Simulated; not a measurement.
# A free layer of W2CO2

One table from this session's results is given with a row withheld; the runs are named, their logs left out.

Method: DFT PBE+D3(BJ), scalar-relativistic, plane waves, PAW.

**Starting point**

The structure is trigonal, space group P-3m1 (No. 164). The conventional cell has a = 2.867 Å, b = 2.867 Å, c = 34.000 Å, α = 90.00°, β = 90.00°, γ = 120.00°. W (site symmetry 3m) has 3 O at 2.06 Å and 3 C at 2.16 Å as nearest neighbours. C (site symmetry -3m) is surrounded by 6 W at 2.16 Å. Around O (site symmetry 3m) lie 3 W at 2.06 Å.

As a file:

```cif
data_structure
_symmetry_space_group_name_H-M 'P-3m1'
_symmetry_Int_Tables_number 164
_cell_length_a 2.8667
_cell_length_b 2.8667
_cell_length_c 34.0000
_cell_angle_alpha 90.000
_cell_angle_beta 90.000
_cell_angle_gamma 120.000
_cell_volume 241.98
loop_
_atom_site_label
_atom_site_type_symbol
_atom_site_symmetry_multiplicity
_atom_site_Wyckoff_symbol
_atom_site_fract_x
_atom_site_fract_y
_atom_site_fract_z
_atom_site_occupancy
W1 W 2 d 0.33333 0.66667 0.54101 1
C1 C 1 b 0.00000 0.00000 0.50000 1
O1 O 2 c 0.00000 0.00000 0.57721 1
```

The sheet was relaxed beforehand at this level: -22157.2339 eV a cell, work function 6.95 eV.

Set-up of the first run:

Input file input.yaml:

```yaml
crystal:
  lattice:
    - [2.92403287, 0.0, 0.0]
    - [-1.462016435, 2.4826340656, 0.0]
    - [0.0, 0.0, 34.0]
  atoms:
    - { symbol: W, position: [0.3333333333, 0.6666666667, 0.5410091727] }
    - { symbol: W, position: [0.6666666667, 0.3333333333, 0.4589908273] }
    - { symbol: C, position: [0.0, 0.0, 0.5] }
    - { symbol: O, position: [0.0, 0.0, 0.5772112057] }
    - { symbol: O, position: [0.0, 0.0, 0.4227887943] }
  periodic: [true, true, false]
basis:
  ecutwfc: 420
kpoints:
  mp_grid: { grid: [15, 15, 1] }
  band_path:
    path:
      - [0, 0, 0]
      - [0.5, 0, 0]
      - [0.333333333333, 0.333333333333, 0]
      - [0, 0, 0]
    npoints: 8
hamiltonian:
  xc: pbe
  dispersion: d3bj
scf:
  occupations: { method: gaussian, width: 0.1 }
output:
  forces: true
  stress: true
  eigenvalues: true
relax:
  adjacent_minimum: "off"
  f_tol: 0.01
  max_steps: 40
```

Among the steps run: Strain along x, y held: +2 %; Strain along x, y held: -2 %; +5 % Strain along x, y held.

One of the session's tables, all rows but one given; the rest of the session is left out.

It belongs to the step «The sheet under strain along x, y held». 

```
strain (%)  energy (meV/cell)  thickness (Å)
        -2               41.2          5.279
         0                0.0          5.250
        +2                  ?              ?
        +5              208.1          5.176
```

Estimate the missing values for strain (%) = +2.

Worked estimate for «energy (meV/cell)». A straight line through the neighbours (0, 0.0) and (5, 208.1) gives 0.0 + (208.1 − 0.0) × (2 − 0) / (5 − 0) = 83.2; a parabola fitted to 3 rows on both sides gives 29.9.

**Answer.** energy (meV/cell): 35.6; thickness (Å): 5.220. In «energy (meV/cell)» the line misses by +47.6 and the parabola by -5.7.

To keep in mind: Spin polarisation is off in the runs that give these values; a magnetic solution could lie lower. Warnings in the runs' records: stress scf threshold loose.

Wall times with 5 atoms in the input, where recorded: PBE+D3(BJ) single point (4 runs), 41 to 43 s each; PBE+D3(BJ) cell relaxation, 71 s; PBE+D3(BJ) relaxation (3 runs), 2 to 2.6 min each. They ran on one thread (processor not recorded). This isn't a like-for-like benchmark. The program was a development build.
